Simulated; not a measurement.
## Is this SnSeS structure a true minimum?

The cell was found from a proposed guess, not taken from experiment.

Level of theory: DFT PBE, scalar-relativistic, plane waves, PAW. Plane waves to 420 eV, a k mesh through Γ of 12×12×4 on the computed 3-atom cell and Gaussian smearing (0.02 eV); no spin polarisation.

The cell below (3 atoms, space group P3m1 (No. 156)) is relaxed within its symmetry.

```xyz
3
Lattice="3.7877 0.0000 0.0000 -1.8939 3.2803 0.0000 0.0000 0.0000 6.9523" Properties=species:S:1:pos:R:3 pbc="T T T"
Sn    0.0000    0.0000    6.9168
Se    1.8939    1.0934    5.3052
S     0.0000    2.1869    1.4255
```

For the test a repeat of it with 6 atoms (edges 3.79, 6.56, 6.95 Å) was strained at random (σ = 1.5 % a component), the atoms were moved at random (σ = 0.05 Å), and all was relaxed again on a coarse 4×2×2 mesh (in the run’s order of axes) with 0.10 eV smearing, with no symmetry imposed.

Weakly bound directions are ill-defined at this level, which has no dispersion term.

Q: Does it come back?

A: It returns, within 1 meV/atom of the unmoved cell on that mesh and with the same symmetry when read at 0.1 Å (P1 at 0.01 Å, so small strains and shifts remain). No instability shows in this cell; modes of other wave vectors, which need another repeat, aren't tested.

Wall times, where recorded: PBE single point (6 atoms), 12 s; PBE cell relaxation (2 runs, 3 to 6 atoms), 71 s to 3.4 min each. They ran on one thread of Intel Xeon at 2.5 GHz (Skylake/Cascade Lake). This isn't a like-for-like benchmark. The hosts were shared, so the times are rough. The program was a development build.
